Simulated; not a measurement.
## Ti: the change of energy above lowest point and pressure with volume per atom

Results calculated with a development build, not measured. Equation of state of a cubic crystal from periodic Kohn-Sham density functional theory without spin; pressure of the converged LAPW basis.

Cell of the first row (space group Fm-3m, No. 225):
```
CELL_PARAMETERS angstrom
0.00000 2.00020 2.00020
2.00020 0.00000 2.00020
2.00020 2.00020 0.00000
ATOMIC_POSITIONS crystal
Ti 0.00000 0.00000 0.00000
```

Settings of every row: formula Ti; structure type fcc; functional r2SCAN; spin treatment none; k mesh 14x14x14; occupation method fermi-dirac; occupation width 0.1 eV; datasets all-electron LAPW; dirac inner shells no; nucleus point.

Limits: a cubic model structure, not a phase known at ambient conditions; modest k-mesh, values are not fully converged in k.

```csv
row,volume per atom (Å³),energy above lowest point (meV/atom),pressure (GPa)
1,16.005,42.81,10.602
2,16.526,?,?
3,17.048,1.88,2.315
4,17.57,0,-1.099
5,18.092,8.57,-4.099
```

Question: what energy above lowest point and pressure should row 2 give?

Worked fit of energy above lowest point. Take u = (V_r/V)^(2/3) − 1 with V_r = 17.309 Å³ an atom, which is twice the finite (Eulerian) strain; such expansions in the strain, on which the Birch-Murnaghan equation of state is built, carry the rest volume and the bulk modulus. The shown rows have u = 0.0536, 0.01018, -0.00993, -0.02906. Least squares give energy above lowest point = −0.424 + 83.61 × u + 13491.5 × u² meV/atom; a straight line predicts inner rows, each left out in turn, worse (root mean square 14 against 0.16 meV/atom). The rows lie off it by -0.01, 0.05, -0.08, 0.03 (root mean square 0.05 meV/atom). Its lowest point lies at u = -0.0031, or V = 17.39 Å³ an atom, and the curvature there gives the bulk modulus at fixed shape and fractions, B = (4/9)(1 + u)² E″(u)/V = 110 GPa. The withheld row has u = 0.03134, so the fit gives −0.424 + 83.61 × (0.03134) + 13491.5 × (0.03134)² = 15.45 meV/atom.

The calculation gave 15.56 meV/atom. The fit lies 0.11 meV/atom (0.26 % of the column's range) below it; its largest miss of a shown row is 0.08 meV/atom.

Worked fit of pressure. Take u = (V_r/V)^(2/3) − 1 with V_r = 17.309 Å³ an atom, which is twice the finite (Eulerian) strain; such expansions in the strain, on which the Birch-Murnaghan equation of state is built, carry the rest volume and the bulk modulus. The shown rows have u = 0.0536, 0.01018, -0.00993, -0.02906. Least squares give pressure = 0.5532 + 169.715 × u + 331.37 × u² GPa; a straight line predicts inner rows, each left out in turn, worse (root mean square 0.34 against 0.00075 GPa). All shown rows lie on it to the printed digit. The pressure vanishes at u = -0.0033, or V = 17.39 Å³ an atom, and there the bulk modulus at fixed shape and fractions is B = −V dP/dV = (2/3)(1 + u) dP/du = 111 GPa. The withheld row has u = 0.03134, so the fit gives 0.5532 + 169.715 × (0.03134) + 331.37 × (0.03134)² = 6.198 GPa.

The calculation gave 6.197 GPa. The fit lies 0.001 GPa (0.0068 % of the column's range) above it, one unit of the last digit.
